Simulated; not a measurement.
Theory: DFT PBE, scalar-relativistic, plane waves, PAW. Cutoff 420 eV, Γ-centred meshes of about 0.25 Å⁻¹ or finer for metals and 0.3 Å⁻¹ for insulators (2π included), Gaussian smearing. No spin polarisation.

Temperature and zero-point effects are left out.

Two relaxed structures of SnGeSe3:

A.

```xyz
5
Lattice="1.9539 1.1281 10.2124 -1.9539 1.1281 10.2124 0.0000 -2.2561 10.2124" Properties=species:S:1:pos:R:3 pbc="T T T"
Sn    0.0000    0.0000   18.5899
Ge    0.0000    0.0000   12.1847
Se    0.0000    0.0000    6.8120
Se    0.0000    0.0000   23.7278
Se    0.0000    0.0000   30.4437
```

B.

```xyz
10
Lattice="3.3826 1.9529 7.2340 -3.3826 1.9529 7.2340 0.0000 -3.9059 7.2340" Properties=species:S:1:pos:R:3 pbc="T T T"
Sn    0.0000    0.0000   14.4687
Sn    0.0000    0.0000    7.2334
Ge    0.0000    0.0000    1.2159
Ge    0.0000    0.0000   20.4862
Se   -1.0895    1.9533    9.1239
Se    2.2363   -0.0331    9.1239
Se   -1.1468   -1.9202    9.1239
Se    1.1468    1.9202   12.5782
Se    1.0895   -1.9533   12.5782
Se   -2.2363    0.0331   12.5782
```

Question: Which is lower in energy, and by how much?

Answer: B is lower, by 10 meV/atom. A has Sn and Ge ordered on tetradymite sites, space group R3m (No. 160), 27.0 Å³/atom and no gap on its mesh; B has space group R-3 (No. 148), 28.7 Å³/atom and no gap. Counting Se atoms around Ge and Sn (those within 1.25 times the shortest such distance or 1.15 times the sum of covalent radii; a plus sign parts nearer from farther groups), A has Sn 6, Ge 3+3 and B has Sn 6, Ge 3. B holds Ge–Ge pairs (shortest 2.43 Å); in A the shortest Ge–Ge distance is 3.91 Å. Both come from trial cells of a structure search.

For metals, differences of a few meV/atom aren't resolved. Weakly bound directions are ill-defined at this level, which has no dispersion term (R3m, R-3), and this can change margins and order among such cells. The zero gap of R3m may come from the functional, which often closes small gaps. Cells relaxed within their symmetry can be saddle points.

Run times: of two of the runs behind this (PBE cell relaxation; inputs of 5 to 10 atoms), the shorter took 4.5 min of wall time and the longer 6.5 min, on one thread of Intel Xeon Platinum 8259CL (Skylake/Cascade Lake). Launch command: `dft run input.yaml --threads 1 --pin off --max-ram 2560MiB --backend cpu --events-out ev --progress --plain --runs-dir out`. The hosts were shared, and the program was a development build.
